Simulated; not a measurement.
**AlGa₃P₄: competing structures**

Level of theory: DFT PBE, scalar-relativistic, plane waves, PAW. All cells share a 420 eV cutoff and Γ-centred k meshes spaced at most about 0.3 Å⁻¹ (2π included). No spin polarisation.

The zero of energy is the elements' standard structures at the same level; no fitted shifts are applied. The references include black phosphorus.

All energies are static (0 K, no zero-point motion). Larger cells and other orderings weren't all tried, so the list isn't exhaustive. Kohn–Sham gaps at this level usually fall short of measured ones. The reference form of P is held partly by dispersion forces, which this level lacks.

Invented guesses were relaxed alike, and ends that match in structure were merged. ΔE counts from the first row. Coordination counts P atoms around Al and Ga (those within 1.25 times the shortest such distance or 1.15 times the sum of covalent radii, 1.27 where that leaves under three). The ends were matched against large subsets of the Crystallography Open Database and the Materials Project, so a missing match doesn't prove that a structure is unreported.

```csv
#,reached from,type and space group,atoms,Å³/atom,coordination,ΔE (meV/atom),gap on mesh (eV),in databases
1,Al and Ga ordered on zinc blende sites,P-4m2 (No. 115),8,20.9,"Al 4, Ga 4",0,1.62,no match
2,Al and Ga ordered on zinc blende sites,I-42m (No. 121),8,20.9,"Al 4, Ga 4",0,1.63,no match
3,Al and Ga ordered on zinc blende sites,P-43m (No. 215),8,20.9,"Al 4, Ga 4",0,1.64,no match
```

The first two are tied within the noise. The first: Space group P-4m2 (No. 115), tetragonal, a = 3.896 Å, c = 11.007 Å. Al has 4 P at 2.38 Å; Ga on a site of symmetry 2mm has 4 P at 2.38–2.39 Å; Ga on a site of symmetry -4m2 has 4 P at 2.38 Å; P on its first site has 4 Ga at 2.38 Å; P on its second site is surrounded by 2 Al at 2.38 Å and 2 Ga at 2.39 Å. Its energy over the elements is −0.481 eV/atom. It lies below the elements, which doesn't yet make it stable against other compounds or structures. An observed structure of this formula, if there is one, may be missing.

```cif
data_structure
_symmetry_space_group_name_H-M 'P-4m2'
_symmetry_Int_Tables_number 115
_cell_length_a 3.8956
_cell_length_b 3.8956
_cell_length_c 11.0071
_cell_angle_alpha 90.000
_cell_angle_beta 90.000
_cell_angle_gamma 90.000
_cell_volume 167.04
loop_
_atom_site_label
_atom_site_type_symbol
_atom_site_symmetry_multiplicity
_atom_site_Wyckoff_symbol
_atom_site_fract_x
_atom_site_fract_y
_atom_site_fract_z
_atom_site_occupancy
Al1 Al 1 c 0.50000 0.50000 0.50000 1
Ga1 Ga 2 e 0.00000 0.00000 0.75002 1
Ga2 Ga 1 b 0.50000 0.50000 0.00000 1
P1 P 2 g 0.50000 0.00000 0.87505 1
P2 P 2 g 0.50000 0.00000 0.37556 1
```

The second: Space group I-42m (No. 121), tetragonal, a = 5.507 Å, c = 11.014 Å. Al has 4 P at 2.38 Å; Ga on a site of symmetry -42m is surrounded by 4 P at 2.39 Å; Ga on a site of symmetry -4 is surrounded by 4 P at 2.39 Å; P is surrounded by 1 Al at 2.38 Å and 3 Ga at 2.39 Å. Counting P atoms around Al and Ga, the first and the second both have Al 4, Ga 4. Shaken at random and relaxed again, row 1 came back. Cells without such a test can be saddle points.

```
Al Ga P
1.0
    -2.75363    2.75363    5.50708
     2.75363   -2.75363    5.50708
     2.75363    2.75363   -5.50708
Al Ga P
1 3 4
Cartesian
  0.0000 0.0000 5.5071
  0.0000 0.0000 0.0000
  2.7536 0.0000 2.7535
  0.0000 2.7536 2.7535
  1.3790 1.3790 -1.3739
  1.3747 -1.3747 6.8810
  1.3747 1.3747 4.1332
  -1.3747 1.3747 6.8810
```
